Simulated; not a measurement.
Method: DFT PBE, scalar-relativistic, plane waves, PAW. All cells share a 420 eV cutoff and Γ-centred k meshes spaced at most about 0.3 Å⁻¹ (about 0.25 or finer for metals, 2π included). No spin polarisation.

Temperature and zero-point effects are left out.

Problem. Order these relaxed structures of HfSiW₃ by energy, lowest first, with the energy over the lowest of them.
A. Space group I4mm (No. 107), tetragonal, a = 3.273 Å, c = 15.404 Å. Around Hf lie 5 W at 2.85–2.93 Å, 4 Si at 2.87 Å, 1 W at 3.20 Å and 4 Hf at 3.27 Å; Si is surrounded by 4 W at 2.62 Å, 1 W at 2.81 Å, 4 Hf at 2.87 Å, 4 Si at 3.27 Å and 1 W at 3.35 Å; around W on its first site lie 4 W at 2.78 Å, 4 Hf at 2.85 Å, 5 W at 3.12–3.27 Å and 1 Si at 3.35 Å; W on its second site is surrounded by 8 W at 2.78–2.80 Å, 1 Si at 2.81 Å, 1 Hf at 3.20 Å and 4 W at 3.27 Å; 1 more site not described.
B. Space group I4mm (No. 107), tetragonal, a = 3.775 Å, c = 12.429 Å. Hf has 4 Si at 2.84 Å, 4 W at 3.07 Å, 4 W at 3.35 Å and 4 Hf at 3.77 Å; Si is surrounded by 5 W at 2.50–2.60 Å and 4 Hf at 2.84 Å; around W on a site of symmetry 2mm lie 2 Si at 2.60 Å, 6 W at 2.67–2.70 Å and 2 Hf at 3.35 Å; W on a site of symmetry 4mm is surrounded by 1 Si at 2.50 Å, 4 W at 2.70 Å and 4 Hf at 3.07 Å.
C. Space group Cmmm (No. 65), orthorhombic, a = 4.437 Å, b = 22.882 Å, c = 3.260 Å. Hf is surrounded by 4 Si at 2.80 Å, 2 W at 2.92 Å, 2 Hf at 3.03 Å, 2 Si at 3.05 Å, 2 Hf at 3.26 Å and 2 W at 3.35 Å; Si has 2 W at 2.58 Å, 4 Hf at 2.80 Å, 2 W at 2.93 Å, 2 Hf at 3.05 Å and 2 Si at 3.26 Å; around W on a site of symmetry mmm lie 8 W at 2.75–2.79 Å and 6 W at 3.11–3.26 Å; W on a site of symmetry m2m has 6 W at 2.75–2.79 Å, 2 Hf at 2.92 Å, 2 Si at 2.93 Å and 4 W at 3.17–3.26 Å; 2 more sites not described.

Solution. C (0 meV/atom), A (105 meV/atom), B (330 meV/atom). Counting Hf or W atoms around Si (for each partner element, those within 1.25 times its shortest distance or 1.15 times the sum of covalent radii, where it is the nearest in units of that sum or under 1.3): C has Si 10; A has Si 9; B has Si 9. All come from invented guesses.

Spin–orbit coupling, which can matter for Hf and W, is left out. Cells relaxed within their symmetry can be saddle points. Some candidate types were left out of the draw beforehand, so a known form may be missing.
